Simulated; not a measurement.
All numbers below come from an electronic-structure code, DFT PBE, scalar-relativistic, plane waves, PAW. All cells share a 420 eV cutoff and Γ-centred k meshes spaced at most about 0.3 Å⁻¹ (about 0.25 or finer for metals, 2π included). No spin polarisation.

Each guess is relaxed in cell and atoms at zero pressure, on a coarse mesh first where it starts far from rest and then on a converged one. The steps can't lower the symmetry of the start, but it can rise. Energies are static (0 K, no zero-point motion).

Two unrelaxed guesses for P3C:

Guess 1.

Space group P6_3/mmc (No. 194). a = 5.766 Å, b = 5.766 Å, c = 4.652 Å, α = 90.00°, β = 90.00°, γ = 120.00°
```csv
atom,site,symmetry,x,y,z
P,6h,mm2,0.1671,0.3343,0.2500
C,2d,-6m2,0.3333,0.6667,0.7500
```

Guess 2.

Space group P-6m2 (No. 187). a = 2.879 Å, b = 2.879 Å, c = 9.035 Å, α = 90.00°, β = 90.00°, γ = 120.00°
| atom | site | symmetry | x | y | z |
| --- | --- | --- | --- | --- | --- |
| P | 1b | -6m2 | 0.0000 | 0.0000 | 0.5000 |
| P | 2i | 3m. | 0.6667 | 0.3333 | 0.2591 |
| C | 1a | -6m2 | 0.0000 | 0.0000 | 0.0000 |

Problem. Do they relax into the same structure? If not, which is lower?

Solution. No. Guess 2 ends lower, by 18 meV/atom. Guess 1: P6_3/mmc at 16.7 Å³/atom → P6_3/mmc at 25.9 Å³/atom; Guess 2: P-6m2 at 16.2 Å³/atom → P-6m2 at 12.2 Å³/atom. Counting P atoms around C (those within 1.25 times the shortest such distance or 1.15 times the sum of covalent radii), the end of guess 1 and the end of guess 2 both have C 6. The end of guess 1 holds P–P units of three or more atoms (shortest 2.16 Å); in the end of guess 2 the shortest P–P distance is 2.56 Å, near bonding range too. End of guess 1. Conventional cell: a = 8.292 Å, c = 3.481 Å. P is surrounded by 2 C at 2.14 Å and 2 P at 2.16 Å; C is surrounded by 6 P at 2.14 Å. End of guess 2. Conventional cell: a = 2.820 Å, c = 7.060 Å. P on a site of symmetry -6m2 is surrounded by 12 P at 2.78–2.82 Å; P on a site of symmetry 3m is surrounded by 3 C at 2.07 Å, 1 P at 2.56 Å and 9 P at 2.78–2.82 Å; around C lie 6 P at 2.07 Å.

Ends held by symmetry can be saddle points. Neither end is the lowest form computed: that has space group Im-3m (No. 229) and lies 199 meV/atom below the better end. Even the lowest of the cells shown lies +1.10 eV/atom against the elements. For metals, differences of a few meV/atom aren't resolved. Weakly bound directions are ill-defined at this level, which has no dispersion term (P-6m2, P6_3/mmc), and this can change margins and order among such cells. In P-6m2 an odd number of electrons in the primitive cell allows no gap without spin; a larger cell or a magnetic state could open one. Some candidate types were left out of the draw beforehand, so a known form may be missing.
